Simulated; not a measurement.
## YSe: energy above given cell and pressure against volume ratio

All results are calculated. Plane-wave density functional theory, PAW datasets, Gaussian smearing 0.05 eV: equation of state, the given cell scaled in volume with shape and atoms relaxed at each volume.

The cell before it is scaled or strained (space group Fm-3m, No. 225):
```
YSe
1.0
      0.0000     2.8849     2.8849
      2.8849     0.0000     2.8849
      2.8849     2.8849     0.0000
Y Se
1 1
Direct
  0.50000 0.50000 0.50000
  0.00000 0.00000 0.00000
```

Settings of every row: paw set soft_2; functional PBE; spin treatment none; moment partition spheres; spin axis none; wave cutoff 420 eV; k mesh 10x10x10; symmetry use detected.

Atom hubbard u: 0 on all atoms.

| row | volume ratio | V (Å³/atom) | energy above given cell (meV per atom) | pressure (GPa) |
| --- | --- | --- | --- | --- |
| 1 | 0.945 | 22.69 | 19.59 | 5.01 |
| 2 | 0.96 | 23.05 | 10.06 | 3.493 |
| 3 | 0.98 | 23.53 | 2.42 | 1.652 |
| 4 | 1 | 24.01 | 0 | 0 |
| 5 | 1.02 | 24.491 | 2.27 | -1.483 |
| 6 | 1.04 | 24.971 | 8.76 | -2.813 |
| 7 | 1.07 | 25.691 | 25.44 | -4.556 |
| 8 | 1.1 | 26.411 | ? | ? |

Question: what energy above given cell and pressure should row 8 give?

Worked fit of energy above given cell. Take u = (V_r/V)^(2/3) − 1 with V_r = 24.01 Å³ an atom, which is twice the finite (Eulerian) strain; such expansions in the strain, on which the Birch-Murnaghan equation of state is built, carry the rest volume and the bulk modulus. The shown rows have u = 0.03842, 0.02758, 0.01355, 0, -0.01314, -0.02582, -0.04411. Least squares give energy above given cell = −0.002 − 0.68 × u + 13183.2 × u² + 2766 × u³ meV per atom; a parabola predicts inner rows, each left out in turn, worse (root mean square 0.054 against 0.008 meV per atom). The rows lie off it by 0.00, -0.01, 0.00, 0.00, -0.01, 0.00, 0.00. Its lowest point lies at u = 0.0000, or V = 24.01 Å³ an atom, and the curvature there gives the bulk modulus with shape and atoms relaxed, B = (4/9)(1 + u)² E″(u)/V = 78.2 GPa. The withheld row has u = -0.06156, so the fit gives −0.002 − 0.68 × (-0.06156) + 13183.2 × (-0.06156)² + 2766 × (-0.06156)³ = 49.35 meV per atom.

The calculation gave 49.32 meV per atom. The fit lies 0.03 meV per atom (0.061 % of the column's range) above it; its largest miss of a shown row is 0.01 meV per atom. This row lies beyond the range of the fit.

Worked fit of pressure. Take u = (V_r/V)^(2/3) − 1 with V_r = 24.01 Å³ an atom, which is twice the finite (Eulerian) strain; such expansions in the strain, on which the Birch-Murnaghan equation of state is built, carry the rest volume and the bulk modulus. The shown rows have u = 0.03842, 0.02758, 0.01355, 0, -0.01314, -0.02582, -0.04411. Least squares give pressure = 0.0011 + 117.298 × u + 329.55 × u² + 282.8 × u³ GPa; a parabola predicts inner rows, each left out in turn, worse (root mean square 0.0057 against 0.0011 GPa). The rows lie off it by 0.000, 0.000, 0.000, -0.001, 0.001, 0.000, 0.000. The pressure vanishes at u = -0.0000, or V = 24.01 Å³ an atom, and there the bulk modulus with shape and atoms relaxed is B = −V dP/dV = (2/3)(1 + u) dP/du = 78.2 GPa. The withheld row has u = -0.06156, so the fit gives 0.0011 + 117.298 × (-0.06156) + 329.55 × (-0.06156)² + 282.8 × (-0.06156)³ = -6.037 GPa.

The calculation gave -6.009 GPa. The fit lies 0.028 GPa (0.25 % of the column's range) below it; its largest miss of a shown row is 0.001 GPa. This row lies beyond the range of the fit.

Cost: 8 of the runs behind this (PBE single point; inputs of 2 atoms) took 1.7 to 14 s of wall time each (median 2 s), on 2 threads of Intel Xeon at 2.7 GHz. Launch command: `dft run input.yaml --threads 2 --pin off --max-ram 2662MiB --backend cpu --events-out ev --progress --plain --runs-dir out`. The hosts were shared, so the times are rough. The program was a development build.
